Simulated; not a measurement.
# HgC$_{2}$Se$_{2}$N$_{2}$: single run

Launch command:

```bash
dft run input.yaml --threads 1 --pin off --max-ram 2560MiB --backend cpu --events-out ev --progress --plain --runs-dir out
```

input.yaml:

```yaml
crystal:
  lattice:
    - [0.0, 4.136208, 0.0]
    - [5.565769, -2.068104, 0.0]
    - [0.605972, 0.0, -6.557047]
  atoms:
    - { symbol: C, position: [0.2597, 0.5194, 0.7739] }
    - { symbol: C, position: [0.7403, 0.4806, 0.2261] }
    - { symbol: Hg, position: [0.0, 0.0, 0.0] }
    - { symbol: "N", position: [0.358, 0.716, 0.8362] }
    - { symbol: "N", position: [0.642, 0.284, 0.1638] }
    - { symbol: Se, position: [0.1269, 0.2538, 0.6778] }
    - { symbol: Se, position: [0.8731, 0.7462, 0.3222] }
  symmetry: { tolerance: 0.0003 }
kpoints:
  mp_grid: { grid: [5, 5, 3], shift: [0, 0, 0] }
magnetization:
  spin_polarized: false
scf:
  occupations: { method: tetrahedron }
  mixing: { algorithm: broyden, beta: 0.9 }
hamiltonian:
  pseudopotentials: { kind: paw }
  xc: r2scan
basis:
  ecutwfc: "33.1 Ry"
output:
  forces: true
  stress: true
  eigenvalues: true
```

Origin of the cell: a known structure type with other elements, at an estimated volume, so it need not be a known compound.

Output (shortened):

```
Warning: output.forces, output.stress, relax.cell or npt_langevin: where a Kohn–Sham band that disperses or a degenerate level is filled in part under the method tetrahedron, the forces or th […]
Warning: basis.ecutwfc = 450.348442 eV is below the records' recommended 500 eV, and the density's cutoff is lower with it unless basis.ecutrho_ratio is high enough to keep the records' densi […]
band count auto-derived: 43 (N_el = 70.0; filled up to band 35; 42 by the electrons, moments and atoms)
Pseudopotentials: kind: paw
Pseudopotential: C, paw, valence charge 4, recommended cutoff 500 eV (meta_gga), C.paw
Pseudopotential: Hg, paw, valence charge 20, recommended cutoff 500 eV (meta_gga), Hg.paw
Pseudopotential: N, paw, valence charge 5, recommended cutoff 500 eV (meta_gga), N.paw
Pseudopotential: Se, paw, valence charge 16, recommended cutoff 500 eV (meta_gga), Se.paw
Functional definition: r2SCAN
  exchange = r2scan_x(k0 = k0, k1 = k1, a1 = a1)
  correlation = r2scan_c
[… 18 lines left out …]
Initial density: superposition of atomic densities (neutral atoms: chi_scale 0, normalization atom), corrected by the library's trained network
Functional: x = r2scan, c = r2scan; τ floored in thin density (d = 2e-4 eV/Å³)
SCF iter   1: F=—  HF=-26053.554612 eV  Δρ=6.67e-3  dr2=5.45e-2  dr2_τ=6.49e-1
SCF iter   2: F=—  HF=-26053.579921 eV  Δρ=3.43e-3  dr2=2.13e-2  dr2_τ=3.50e-3  defer=47  κ⁻¹=1.0e0(r=1)
SCF iter   3: F=—  HF=-26053.577149 eV  Δρ=2.39e-3  dr2=9.84e-3  dr2_τ=1.28e-3  defer=47  κ⁻¹=8.0e-2(r=2)
SCF iter   4: F=—  HF=-26053.575204 eV  Δρ=7.18e-4  dr2=8.28e-4  dr2_τ=1.11e-4  defer=47  κ⁻¹=3.8e-3(r=3)
SCF iter   5: F=—  HF=-26053.575065 eV  Δρ=1.24e-4  dr2=3.22e-5  dr2_τ=1.87e-6  defer=47  κ⁻¹=1.3e-4(r=4)
SCF iter   6: F=—  HF=-26053.575078 eV  Δρ=4.74e-5  dr2=5.42e-6  dr2_τ=5.36e-7  defer=47  κ⁻¹=2.5e-5(r=5)
SCF iter   7: F=—  HF=-26053.575071 eV  Δρ=1.51e-5  dr2=4.76e-7  dr2_τ=2.30e-8  defer=47  κ⁻¹=1.5e-6(r=6)
SCF iter   8: F=—  HF=-26053.575072 eV  Δρ=4.55e-6  dr2=4.83e-8  dr2_τ=2.86e-9  κ⁻¹=1.5e-7(r=7)
SCF iter   9: F=-26053.575072 eV  HF=-26053.575072 eV  Δρ=1.31e-6  dr2=3.00e-9  dr2_τ=2.47e-10
SCF 1 converged in 9 iterations: F = -26053.575072 eV  dr2 = 3.00e-9
SCF converged after 9 iterations
Stability not checked: this state was not tested for a lower state beside it, because cold or Methfessel-Paxton smearing, or corrected tetrahedra, fill the levels in a way that the test cannot read (fill_not_monotonic; […]
Free energy (F): -26053.575072 eV
Harris-Foulkes:  -26053.575072 eV  (|F-HF|=7.35e-10)
Internal energy: -26053.575072 eV  (E = F + TS)
E sigma→0 (E₀):  -26053.575072 eV
Fermi energy:    3.815968 eV
--- Per-component energies (eV) ---
  E_band       = -1598.317952
  E_kinetic    = 1272.724229
  E_local      = -10652.070630  (includes V_loc(G=0)·N_el)
  E_nonlocal   = -965.534388
  E_hartree    = 4795.159047
  E_xc         = -611.983627
  E_vxc        = -794.375490  (∫ρ·V_xc dr)
  E_paw        = -14280.895376  (= ΣΔE_a)
  E_vpaw       = -98.721219  (= ΣTr[D̂ρ^β])
  E_aug_tail   = 0.000044  (compensation charges beyond the density's cutoff)
  E_vtau       = 49.343604  (kinetic-family band-sum trace: ∫τ·v_τ [+ j·A + Jᵃ·Aᵃ] dr)
  E_ewald      = -5607.187226
  E_core_change = -3.787145  (= ΣΔE_core)
  E_smearing   = -0.000000  (= −TS)
  Σ components = -26053.575072   (vs F -26053.575072, Δ=0.00e0)
--- Forces (eV/Å), atoms counted from 1 ---
  atom   1  C      7.494391     0.000000    -3.033005
  atom   2  C     -7.494391     0.000000     3.033005
  atom   3  Hg     0.000000     0.000000     0.000000
  atom   4  N     -2.781380     0.000000     0.994076
  atom   5  N      2.781380     0.000000    -0.994076
  atom   6  Se    -4.188274     0.000000     2.621119
  atom   7  Se     4.188274     0.000000    -2.621119
  max |Σ_I F_I| component: 8.88e-16 eV/Å
--- Stress (GPa, compression-positive) ---
        9.083691      -0.000000      -1.683726
       -0.000000      -0.164032      -0.000000
       -1.683727      -0.000000       5.064717
  P = ⅓ Tr σ = 4.6615 GPa (46.615 kbar)
```

Caveats: forces and stress under tetrahedra may miss the slope of the energy; no spin-orbit coupling, though heavy elements are present; the cutoff lies below the datasets' advice; the given cell is far from equilibrium, with atoms too close or a volume far off.

Time: 28 s on 1 thread of Arm Neoverse V1, with other jobs on the host, peak memory 0.73 GiB, from the program's own first density.
